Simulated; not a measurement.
Runs of the program on CoP. It takes space group Fm-3m (No. 225, cubic). The conventional cell has a = 4.622 Å, b = 4.622 Å, c = 4.622 Å, α = 90.00°, β = 90.00°, γ = 90.00°. Co (site symmetry m-3m) is surrounded by 6 P at 2.31 Å. Around P (site symmetry m-3m) lie 6 Co at 2.31 Å. The cell was built by a generator and needn't be a form met in nature.

```csv
task,level,U,fixed moment (μB),k mesh,cutoff (eV),hubbard projectors,double counting,gap on the mesh (eV),pressure (GPa),moment (μB)
single point,PBE,-,3.0,8 × 8 × 8,420,-,-,-,24.2,3.00
single point,PBE,-,1.0,8 × 8 × 8,420,-,-,-,(a),1.00
single point,PBE,-,1.5,8 × 8 × 8,420,-,-,-,6.6,1.50
projected density of states,r2SCAN+U,Co d U = 8 eV,-,10 × 10 × 10,500,ortho-atomic (the default),fll (the default),none,44.2,2.10
projected density of states,r2SCAN+U,Co d U = 6 eV,-,10 × 10 × 10,500,ortho-atomic (the default),fll (the default),none,36.2,2.07
```

Alike in all rows: potentials or basis built-in PAW; spin collinear, ferromagnetic start; cell as given; smearing fermi-dirac 0.05 eV.

Question: Estimate the missing entries.

Answer: (a) 3.3.

Caveats: a cell with one magnetic atom can't hold antiferromagnetic order, which such compounds often take; the total moment is fixed, so each spin has its own Fermi level (some runs); the thresholds are loose for stress (some runs); the magnetic or orbital state may not be the lowest (some runs); the pressure on the cell as given is tens of GPa (some runs); the PAW data sets come from PBE, with cores solved anew for the run's functional, which leaves a small shift of forces and pressure (some runs); the U is typed as a test and isn't derived for this compound (some runs).

A gap of «none» marks a metal or a gap under the smearing width.

Time and hardware: 5 timed runs behind this (inputs of 2 atoms) took 1.2 s to 1.8 min of wall time each (median 1.3 s), on 2 threads of Arm Neoverse V1. Launch command: `dft run input.yaml --threads 2 --pin off --max-ram 5632MiB --backend cpu --events-out ev --progress --plain --runs-dir out`. The hosts were shared with other jobs. The program was a development build.
